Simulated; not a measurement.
Input

```yaml
crystal:
  lattice:
    - [4.7846827193, 0.0, 0.0]
    - [-2.3923413597, 4.143656784, 0.0]
    - [0.0, 0.0, 2.865783435]
  atoms:
    - { symbol: Ag, position: [1.0, 1.0, 0.0] }
    - { symbol: Ag, position: [0.3333333333, 0.6666666667, 0.5] }
    - { symbol: Ag, position: [0.6666666667, 0.3333333333, 0.5] }
hamiltonian:
  xc: blyp
  pseudopotentials:
    kind: paw
    paw:
      Ag: "pseudopotentials/Ag.paw"
basis:
  ecutwfc: 420
  fft_grid_basis: typed
kpoints:
  mp_grid: { grid: [9, 9, 12], shift: [0, 0, 0] }
magnetization:
  spin_polarized: false
scf:
  occupations: { method: fermi_dirac, width: 0.1 }
  lower_state_search: "off"
output:
  stress: true
```

and its output:

```
Engine: dft, aarch64-unknown-linux-gnu
Pseudopotentials: kind: paw
Pseudopotential: Ag, paw, valence charge 19, recommended cutoff 420 eV (normal) 
Functional definition: BLYP
  parameter beta = 0.0042
  parameter a = 0.04918
  parameter b = 0.132
  parameter c = 0.2533
  parameter d = 0.349
  exchange = b88_x(beta = beta)
  correlation = lyp_c(a = a, b = b, c = c, d = d)
Crystal: 3 atoms, lattice volume = 56.817 Å³
Basis set: ecut = 420 eV, 1119 PW (Γ), exchange–correlation on 64×64×40 points (8 copies of the dense FFT grid, shifted against one another)
Bands: 33, of which v1, the nominal top of the filled ones, is band 29 counted from 1 (28 counted from 0)
Symmetry: 24 space group operations
Space group: P6/mmm (ITA 191), of the structure as read, at distance tolerance 3.8e-5 Å
k-points: 84 of 972
Non-local potential: Ag, projectors of the file, l = 0: 3, l = 1: 2, l = 2: 2, l = 3: 1
PAW form: soft (Blöchl's): semilocal exchange-correlation on the pseudo side does not see the compensation charge
PAW frozen core: Ag, regenerated for the run's functional, and the local potential with it (the file was generated under x = pbe(κ = 0.804, μ = 0.2195149727645171), c = pbe(β = 0.06672455060314922))
PAW one-centre angular grid: Ag, 590 points (default); XC on 64 Gauss nodes
Initial density: superposition of atomic densities (neutral atoms: chi_scale 0, normalization atom), corrected by the library's trained network
Initial wavefunctions: pseudopotential atomic-orbital guess
Functional: x = b88, c = lyp
SCF iter   1: F=—  HF=-22817.100739 eV  |F-HF|=—  |Δ(HF+E_count)|=         —  Δρ=5.41e-3  dr2=1.36e-2  ethr=1.77e-3  ⟨swp⟩=4.9  Hψ=8957  notcnv=0
SCF iter   2: F=—  HF=-22817.101423 eV  |F-HF|=—  |Δ(HF+E_count)|=   6.84e-4  Δρ=3.22e-3  dr2=4.54e-3  ethr=2.39e-5  ⟨swp⟩=2.0  Hψ=4094  notcnv=0
SCF iter   3: F=—  HF=-22817.102258 eV  |F-HF|=—  |Δ(HF+E_count)|=   8.35e-4  Δρ=8.26e-4  dr2=4.15e-4  ethr=7.97e-6  ⟨swp⟩=2.2  Hψ=4146  notcnv=0
SCF iter   4: F=—  HF=-22817.102404 eV  |F-HF|=—  |Δ(HF+E_count)|=   1.47e-4  Δρ=2.72e-4  dr2=2.77e-5  ethr=7.28e-7  ⟨swp⟩=2.0  Hψ=4137  notcnv=0
SCF iter   5: F=—  HF=-22817.102456 eV  |F-HF|=—  |Δ(HF+E_count)|=   5.12e-5  Δρ=7.05e-5  dr2=3.38e-6  ethr=4.86e-8  ⟨swp⟩=2.0  Hψ=4980  notcnv=0
SCF iter   6: F=—  HF=-22817.102457 eV  |F-HF|=—  |Δ(HF+E_count)|=   1.31e-6  Δρ=3.70e-5  dr2=7.14e-7  ethr=5.93e-9  ⟨swp⟩=2.0  Hψ=4234  notcnv=0
SCF iter   7: F=-22817.102457 eV  HF=-22817.102457 eV  |F-HF|=2.71e-8  |Δ(HF+E_count)|=   4.24e-9  Δρ=1.20e-5  dr2=9.59e-8  ethr=1.75e-10  ⟨swp⟩=2.4  Hψ=10421  notcnv=0
SCF 1 converged in 7 iterations: F = -22817.102457 eV  dr2 = 9.59e-8
SCF converged after 7 iterations
Free energy (F): -22817.102457 eV
Harris-Foulkes:  -22817.102457 eV  (|F-HF|=2.71e-8)
Internal energy: -22817.072379 eV  (E = F + TS)
E sigma→0 (E₀):  -22817.087418 eV
Entropy (-TS):   -0.030078 eV (-10.026 meV/atom)
Fermi energy:    15.671284 eV
--- Per-component energies (eV) ---
  E_band       = -791.599377
  E_kinetic    = 1583.127031
  E_local      = -7095.748612  (includes V_loc(G=0)·N_el)
  E_nonlocal   = 234.265194
  E_hartree    = 3203.685373
  E_xc         = -546.946590
  E_vxc        = -693.170338  (∫ρ·V_xc dr)
  E_paw        = -11759.745548  (= ΣΔE_a)
  E_vpaw       = -1227.470152  (= ΣTr[D̂ρ^β])
  E_aug_tail   = 0.000820  (compensation charges beyond the density's cutoff)
  E_ewald      = -8435.961148
  E_core_change = 0.251102  (= ΣΔE_core)
  E_smearing   = -0.030078  (= −TS)
  E_closure    = -0.000000  (closes the sum)
  Σ components = -22817.102457   (vs F -22817.102457, Δ=0.00e0)
--- Stress (GPa, compression-positive) ---
        3.195077       0.000000      -0.000000
        0.000000       3.195077       0.000000
        0.000000       0.000000       2.506404
  P = ⅓ Tr σ = 2.9655 GPa (29.655 kbar)
```

Run time: the BLYP equation of state behind this (3 atoms in its input) took 3.3 s on 2 threads of Arm Neoverse V2. The host was shared with other jobs. The program was a development build.
